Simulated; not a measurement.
# LaHg (CsCl type): zero-pressure volume and bulk modulus with PBEsol

The task here is to estimate one member of a computed series from the others.

Program: an electronic-structure code. Level of theory: DFT PBEsol, scalar-relativistic, plane waves, PAW. These are calculated values, not measurements.

### The starting structure

The structure is cubic, space group Pm-3m (No. 221). Conventional cell: a = 3.837 Å, b = 3.837 Å, c = 3.837 Å, α = 90.00°, β = 90.00°, γ = 90.00°. Around La (site symmetry m-3m) lie 8 Hg at 3.32 Å. Around Hg (site symmetry m-3m) lie 8 La at 3.32 Å.

Structure file:

```xyz
2
Lattice="3.8370 0.0000 0.0000 0.0000 3.8370 0.0000 0.0000 0.0000 3.8370" Properties=species:S:1:pos:R:3 pbc="T T T"
La    0.0000    0.0000    0.0000
Hg    1.9185    1.9185    1.9185
```

An earlier run on this cell at PBE gave 3.61 GPa at 28.245 Å³/atom (8×8×8 mesh), metallic. The cell is compressed at this level.

The first run:

input.yaml reads:

```yaml
crystal:
  lattice:
    - [3.8369977981, 0.0, 0.0]
    - [0.0, 3.8369977981, 0.0]
    - [0.0, 0.0, 3.8369977981]
  atoms:
    - { symbol: La, position: [0.0, 0.0, 0.0] }
    - { symbol: Hg, position: [0.5, 0.5, 0.5] }
basis:
  ecutwfc: 420
  ecutrho_ratio: 4
kpoints:
  mp_grid: { grid: [8, 8, 8] }
hamiltonian:
  xc: pbesol
scf:
  occupations: { method: gaussian, width: 0.05 }
output:
  forces: true
  stress: true
  eigenvalues: true
```

On the command line:

```
dft run input.yaml --threads 4 --pin off --max-ram 6144MiB --backend cpu --events-out ev --progress --plain --runs-dir out
```

Among the steps run: At the given cell; Stepping to 28.358 Å³/atom; Volume × 0.98 of the new zero; Volume × 1.02 of the new zero; Volume × 0.96 of the new zero; Volume × 1.04 of the new zero.

One of the session's tables, all rows but one given; the rest of the session is left out.

It belongs to the step «Energy and pressure against volume». 

| volume (Å³/atom) | energy (meV/atom) | pressure (GPa) |
| --- | --- | --- |
| 27.224 | 8.07 | 2.50 |
| 27.791 | ? | ? |
| 28.358 | 0.00 | -0.07 |
| 28.925 | 2.27 | -1.17 |
| 29.493 | 8.18 | -2.15 |

Q: Estimate the row for volume (Å³/atom) = 27.791 from the others.

Worked estimate for «energy (meV/atom)». A straight line through the neighbours (27.224, 8.07) and (28.358, 0.00) gives 8.07 + (0.00 − 8.07) × (27.791 − 27.224) / (28.358 − 27.224) = 4.04; a parabola fitted to 3 rows on both sides gives 1.93.

**Answer.** energy (meV/atom): 1.78; pressure (GPa): 1.14. In «energy (meV/atom)» the line misses by +2.26 and the parabola by +0.15.

Wall times with 2 atoms in the input, where recorded: PBE single point, 0.77 s; PBEsol single point (6 runs), 0.82 to 0.84 s each. They ran on 4 threads of Arm Neoverse V1. Each time covers all that its run computed. The hosts were shared with other jobs. The program was a development build.
